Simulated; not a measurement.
Computed with DFT PBE, scalar-relativistic, plane waves, PAW. Settings: cutoff 420 eV, Γ-centred meshes spaced at most about 0.3 Å⁻¹, and about 0.25 Å⁻¹ or finer for metals (2π included), Gaussian smearing. No spin polarisation in the final relaxations.

Temperature and zero-point effects are left out.

Compare these two cells of Ga4SbAs3, each relaxed at this level.

A.

```
CELL_PARAMETERS angstrom
4.13515 0.00000 0.00000
-2.06758 3.58115 0.00000
0.00000 0.00000 13.63989
ATOMIC_POSITIONS crystal
Ga 0.33333 0.66667 0.50348
Ga 0.33333 0.66667 0.98911
Ga 0.66667 0.33333 0.26174
Ga 0.66667 0.33333 0.74620
Sb 0.33333 0.66667 0.18624
As 0.33333 0.66667 0.68705
As 0.66667 0.33333 0.44418
As 0.66667 0.33333 0.93000
```

B.

```
CELL_PARAMETERS angstrom
4.14844 0.00000 0.00000
0.00000 4.14844 0.00000
0.00000 0.00000 11.72929
ATOMIC_POSITIONS crystal
Ga 0.50000 0.00000 0.63853
Ga 0.00000 0.50000 0.87964
Ga 0.50000 0.00000 0.12036
Ga 0.00000 0.50000 0.36147
Sb 0.50000 0.50000 0.50000
As 0.00000 0.00000 0.75904
As 0.50000 0.50000 0.00000
As 0.00000 0.00000 0.24096
```

Question: Which form is favoured at zero pressure, and by what margin per atom?

Answer: B is lower, by 17 meV/atom. A has Sb and As ordered on wurtzite sites, space group P3m1 (No. 156), 25.2 Å³/atom and no gap on its mesh; B has Sb and As ordered on zinc blende sites, space group P-4m2 (No. 115), 25.2 Å³/atom and no gap. Counting As or Sb atoms around Ga (for each partner element, those within 1.25 times its shortest distance or 1.15 times the sum of covalent radii, where it is the nearest in units of that sum or under 1.3), A and B both have Ga 4. Both come from invented guesses.

These runs have no spin–orbit coupling, which can matter for Sb. The zero gap of P3m1, P-4m2 may come from the functional, which often closes small gaps. Cells relaxed within their symmetry can be saddle points.

Time and hardware: of two of the runs behind this (PBE cell relaxation; inputs of 8 atoms), the shorter took 9.5 min of wall time and the longer 10 min, on one thread of Intel Xeon at 2.5 GHz (Skylake/Cascade Lake). Launch command: `dft run input.yaml --threads 1 --pin off --max-ram 2560MiB --backend cpu --events-out ev --progress --plain --runs-dir out`. The hosts were shared, and the program was a development build.
